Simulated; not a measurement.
Recipe of this trial structure of ZnS: sheets of the CuAs type stacked in turn (P6_3/mmc, No. 194) (elements of the layers in order: ZnS (CuAs type), ZnS (CuAs type)). A sheet's type names the database crystal that the layer was cut from.

```yaml
crystal:
  lattice:
    - [3.76054, 0.00000, 0.00000]
    - [-1.88027, 3.25672, 0.00000]
    - [0.00000, 0.00000, 7.56000]
  atoms:
    - { symbol: Zn, position: [0.00000, 0.00000, 0.75000] }
    - { symbol: Zn, position: [0.00000, 0.00000, 0.25000] }
    - { symbol: S, position: [0.66667, 0.33333, 0.75000] }
    - { symbol: S, position: [0.33333, 0.66667, 0.25000] }
```

These are results of an electronic-structure code, DFT PBE+D3(BJ), scalar-relativistic, plane waves, PAW, not measurements. Cutoff 420 eV, Gaussian smearing, Γ-centred meshes. Cell and atoms relax first on a coarse mesh and then on a converged one. In between, the cell is made exact in the group found at 0.06 Å. The steps can't lower the symmetry of their start. No spin polarisation.

A guess keeps its type if space group and coordination stay and the shape of the cell changes little (axis ratios within about 15 %, angles within 6°); the volume may change.

Question: Does it keep its structure type, or change into something else?

Answer: It keeps its type. The symmetry stays P6_3/mmc (No. 194). The volume per atom shrinks by 4.3 %, from 23.1 to 22.2 Å³. The shortest distance goes from 2.17 Å (Zn–S) to 2.23 Å (Zn–S). The ratio c/a of the conventional cell changes by a factor of 0.89. Counting neighbours within 15 % of an atom's shortest distance, the start has S 3, Zn 3 and the end S 3, Zn 3.

The last run used a 12×12×4 mesh (in the run's order of axes) for its 4-atom cell and Gaussian smearing of 0.02 eV. Symmetry constrained the relaxation, so the result can be a saddle point.

Wall-clock times with 4 atoms in the input, where recorded: PBE+D3(BJ) single point, 1.6 s; PBE+D3(BJ) cell relaxation (3 runs), 3.9 to 20 s each. They ran on one thread of Intel Xeon at 2.7 GHz. Launch command: `dft run input.yaml --threads 1 --pin off --max-ram 2560MiB --backend cpu --events-out ev --progress --plain --runs-dir out`. The times give a sense of scale, and aren't a controlled comparison. The hosts were shared, and the program was a development build.
